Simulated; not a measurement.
The calculation used DFT PBE, scalar-relativistic, plane waves, PAW. All cells share a 420 eV cutoff and Γ-centred k meshes spaced about 0.3 Å⁻¹ or finer (0.25 for metals, 2π included). No spin polarisation.

These are static total energies at zero pressure.

Two relaxed structures of Ti₂SnTe₂:

A.

```xyz
5
Lattice="3.8052 0.0000 0.0000 -1.9026 3.2954 0.0000 0.0000 0.0000 10.5904" Properties=species:S:1:pos:R:3 pbc="T T T"
Ti    0.0000    2.1969    1.7604
Ti    1.9026    1.0985    8.8299
Sn    0.0000    0.0000    0.0000
Te    1.9026    1.0985    3.4376
Te    0.0000    2.1969    7.1528
```

B.

```xyz
5
Lattice="1.9074 1.1012 10.2038 -1.9074 1.1012 10.2038 0.0000 -2.2025 10.2038" Properties=species:S:1:pos:R:3 pbc="T T T"
Ti    0.0000    0.0000   11.9555
Ti    0.0000    0.0000   18.6558
Sn    0.0000    0.0000    0.0000
Te    0.0000    0.0000   23.8279
Te    0.0000    0.0000    6.7835
```

Problem. Which would you expect to be lower, and how large is the difference?

Solution. They are level within the accuracy (5 meV/atom apart, with B the lower in these runs). A has space group P-3m1 (No. 164), 26.6 Å³/atom and no gap on its mesh; B has space group R-3m (No. 166), 25.7 Å³/atom and no gap. In A, Ti is surrounded by 3 Te at 2.76 Å and 3 Sn at 2.82 Å; Sn has 6 Ti at 2.82 Å; around Te lie 3 Ti at 2.76 Å. In B, around Ti lie 3 Te at 2.76 Å and 3 Sn at 2.81 Å; around Sn lie 6 Ti at 2.81 Å; around Te lie 3 Ti at 2.76 Å. Both come from trial cells of a structure search, whose lowest cell (P-6m2, 27.6 Å³/atom) lies 17 meV/atom below the lower of the two.

The k mesh leaves some 4 meV/atom of noise in the energy of each metallic cell. No dispersion correction is applied, so the spacing and binding between layers, chains or molecules are poorly described (P-3m1, R-3m), and this can change margins and order among such cells. Spin–orbit coupling, which can matter for Te, is left out. Trial moments fell under 0.15 μB along the way in P-3m1 and R-3m; another start might hold them. Cells relaxed within their symmetry can be saddle points. Some candidate types were left out of the draw beforehand, so a known form may be missing.

Wall time of the runs with 5 atoms in the input, where recorded: PBE single point (2 runs), 25 to 55 s each; PBE cell relaxation (3 runs), 2.5 to 8.6 min each. They ran on one thread of Arm Neoverse V1. Launch command: `dft run input.yaml --threads 1 --pin off --max-ram 2560MiB --backend cpu --events-out ev --progress --plain --runs-dir out`. The times give a sense of scale, and aren't a controlled comparison. The hosts were shared, and the program was a development build.
